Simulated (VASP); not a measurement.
# ZnS, energy and pressure at two fixed cells: which settings are enough?

ZnS, P1 (no. 1), 4 atoms in the cell. BLYP; PAW potentials Zn, S (PBE set). VASP 6.6.1.

Wanted: energy difference within 1 meV/atom; pressure within 0.1 GPa; forces within 0.005 eV/Å; gap on the mesh within 0.01 eV.

Second cell: the displaced cell, volume scaled by 1.03.

The series start from ENCUT (eV): 520; k mesh: 6 x 6 x 4; PREC and ADDGRID: Accurate; LASPH: yes; EDIFF (eV): 1e-7; ALGO and mixing: Normal; LREAL: no; GGA_COMPAT: no. Each series keeps the choices made before it, and each single choice may use up half of a tolerance. Times cover all steps of a run.

## ENCUT (eV)

| ENCUT (eV) | Energy difference (meV/atom) | Pressure (GPa) | Forces, largest deviation (eV/Å) | Gap on the mesh (eV) | Time (s) |
|---|---|---|---|---|---|
| 300 | -19.6 | 6.30 | 0.0049 | 2.240 | 29 |
| 350 | -19.5 | 6.26 | 0.0030 | 2.244 | 30 |
| 400 | -19.6 | 6.26 | 0.0014 | 2.248 | 42 |
| 450 | -19.5 | 6.42 | 0.0007 | 2.250 | 45 |
| 520 | -19.5 | 6.50 | 0.0005 | 2.251 | 69 |
| 600 | -19.5 | 6.48 | 0.0002 | 2.251 | 69 |
| 700 | -19.5 | 6.53 | 0.0001 | 2.251 | 106 |
| 800 (reference) | -19.5 | 6.54 | 0.0000 | 2.251 | 105 |

Chosen: 700, the loosest value from which every tighter one stays within half of the tolerance.

## k mesh

| k mesh | Energy difference (meV/atom) | Pressure (GPa) | Forces, largest deviation (eV/Å) | Gap on the mesh (eV) | Time (s) |
|---|---|---|---|---|---|
| 4 x 4 x 2 | -19.8 | 6.63 | 0.0181 | 2.246 | 59 |
| 6 x 6 x 4 | -19.5 | 6.53 | 0.0015 | 2.251 | 106 |
| 8 x 8 x 4 | -19.5 | 6.52 | 0.0001 | 2.252 | 133 |
| 10 x 10 x 6 (reference) | -19.5 | 6.52 | 0.0000 | 2.252 | 262 |

Chosen: 6 x 6 x 4.

## PREC and ADDGRID

| PREC and ADDGRID | Energy difference (meV/atom) | Pressure (GPa) | Forces, largest deviation (eV/Å) | Gap on the mesh (eV) | Time (s) |
|---|---|---|---|---|---|
| Low | -20.1 | 6.46 | 0.0060 | 2.251 | 44 |
| Normal | -19.5 | 6.52 | 0.0002 | 2.251 | 67 |
| Accurate | -19.5 | 6.53 | 0.0001 | 2.251 | 106 |
| Accurate, ADDGRID (reference) | -19.5 | 6.52 | 0.0000 | 2.251 | 104 |

Chosen: Normal.

## LASPH

| LASPH | Energy difference (meV/atom) | Pressure (GPa) | Forces, largest deviation (eV/Å) | Gap on the mesh (eV) | Time (s) |
|---|---|---|---|---|---|
| no | -19.5 | 6.52 | 0.0004 | 2.252 | 46 |
| yes (reference) | -19.5 | 6.52 | 0.0000 | 2.251 | 67 |

Chosen: no.

## EDIFF (eV)

| EDIFF (eV) | Energy difference (meV/atom) | Pressure (GPa) | Forces, largest deviation (eV/Å) | Gap on the mesh (eV) | Time (s) |
|---|---|---|---|---|---|
| 0.0001 | -19.5 | 6.44 | 0.0006 | 2.250 | 34 |
| 1e-5 | -19.5 | 6.52 | 0.0002 | 2.251 | 39 |
| 1e-6 | -19.5 | 6.53 | 0.0002 | 2.252 | 44 |
| 1e-7 | -19.5 | 6.52 | 0.0000 | 2.252 | 46 |
| 1e-8 (reference) | -19.5 | 6.53 | 0.0000 | 2.252 | 53 |

Chosen: 1e-5.

## ALGO and mixing

| ALGO and mixing | Energy difference (meV/atom) | Pressure (GPa) | Forces, largest deviation (eV/Å) | Gap on the mesh (eV) | Time (s) |
|---|---|---|---|---|---|
| Normal | -19.5 | 6.52 | 0.0000 | 2.251 | 39 |
| Fast | -19.5 | 6.54 | 0.0001 | 2.251 | 43 |
| All | -19.5 | 6.55 | 0.0030 | 2.252 | 52 |
| Damped, TIME 0.4 | -19.5 | 6.47 | 0.0019 | 2.252 | 60 |

Chosen: Normal; no other choice that stays within half of the tolerance saves 30 % of the time.

All of these runs have EDIFF = 1e-5, as chosen above, so part of the differences may be unfinished self-consistency or another electronic state.

## LREAL

| LREAL | Energy difference (meV/atom) | Pressure (GPa) | Forces, largest deviation (eV/Å) | Gap on the mesh (eV) | Time (s) |
|---|---|---|---|---|---|
| no | -19.5 | 6.52 | 0.0000 | 2.251 | 39 |
| Auto | -19.5 | 6.52 | 0.0052 | 2.251 | 50 |

Chosen: no.

## GGA_COMPAT

| GGA_COMPAT | Energy difference (meV/atom) | Pressure (GPa) | Forces, largest deviation (eV/Å) | Gap on the mesh (eV) | Time (s) |
|---|---|---|---|---|---|
| no | -19.5 | 6.52 | 0.0000 | 2.251 | 39 |
| yes | -19.5 | 6.52 | 0.0000 | 2.251 | 40 |

Chosen: no.

## All choices together

| Input | Energy difference (meV/atom) | Pressure (GPa) | Forces, largest deviation (eV/Å) | Gap on the mesh (eV) | Time (s) |
|---|---|---|---|---|---|
| program defaults, coarse mesh (naive) | -19.1 | 5.73 | 0.0116 | 2.233 | 5.1 |
| chosen settings | -19.5 | 6.52 | 0.0012 | 2.251 | 39 |
| reference settings throughout | -19.4 | 6.53 | 0.0000 | 2.252 | 418 |

The tolerance is met.

## The input

INCAR:
```
SYSTEM = ZnS
PREC = Normal
ENCUT = 700
EDIFF = 1E-5
ISMEAR = 0
SIGMA = 0.02
LREAL = .FALSE.
LASPH = .FALSE.
GGA_COMPAT = .FALSE.
ALGO = Normal
NELM = 150
ISIF = 2
LWAVE = .FALSE.
LCHARG = .FALSE.
GGA = B5
ALDAX = 1.0
AGGAX = 1.0
AGGAC = 1.0
ALDAC = 0.0
NBANDS = 26
KPAR = 4
```

KPOINTS:
```
Automatic mesh
0
Gamma
  6 6 4
  0 0 0
```

POSCAR.step1:
```
ZnS
1.0
    3.8487351274      0.0000000000      0.0000000000
   -1.9243675637      3.3331023927      0.0000000000
    0.0000000000      0.0000000000      6.2957267867
Zn S
2 2
Direct
    0.6666666700      0.3333333300      0.5000000000
    0.3333333300      0.6666666700      0.0000000000
    0.6666666700      0.3333333300      0.8850000000
    0.3401764600      0.6735097900      0.3918431200
```

POSCAR.step2:
```
ZnS
1.0
    3.8110000000      0.0000000000      0.0000000000
   -1.9055000000      3.3004228138      0.0000000000
    0.0000000000      0.0000000000      6.2340000000
Zn S
2 2
Direct
    0.6666666700      0.3333333300      0.5000000000
    0.3333333300      0.6666666700      0.0000000000
    0.6666666700      0.3333333300      0.8850000000
    0.3401764600      0.6735097900      0.3918431200
```

Commands (each step's output is kept before the next begins):
```
cat potpaw_PBE.64/Zn/POTCAR potpaw_PBE.64/S/POTCAR > POTCAR
cp POSCAR.step1 POSCAR
mpirun -np 4 vasp_std > vasp.out
rm WAVECAR CHG
cp POSCAR.step2 POSCAR
mpirun -np 4 vasp_std > vasp.out
```

Limits: One atom is displaced by 0.05 Å on purpose; pressure, forces and gap belong to that cell (POSCAR.step2), and the energy difference is that of POSCAR.step1 less this one; the gap is that of the mesh's own k points, so odd and even meshes can disagree.

The chosen input took VASP 6.6.1 39 s on 4 cores (Intel Xeon 6975P-C (Granite Rapids)), a shared host.

## An input that fails: cutoff far too low

It runs to its end, but against the unchanged starting input it is off by 101.0 meV/atom in the energy difference, 234.33 GPa in the pressure, 0.0445 eV/Å in the forces, 0.290 eV in the gap on the mesh.

Changes against the starting input:
```
(all steps)
- ENCUT = 520
+ ENCUT = 150
```
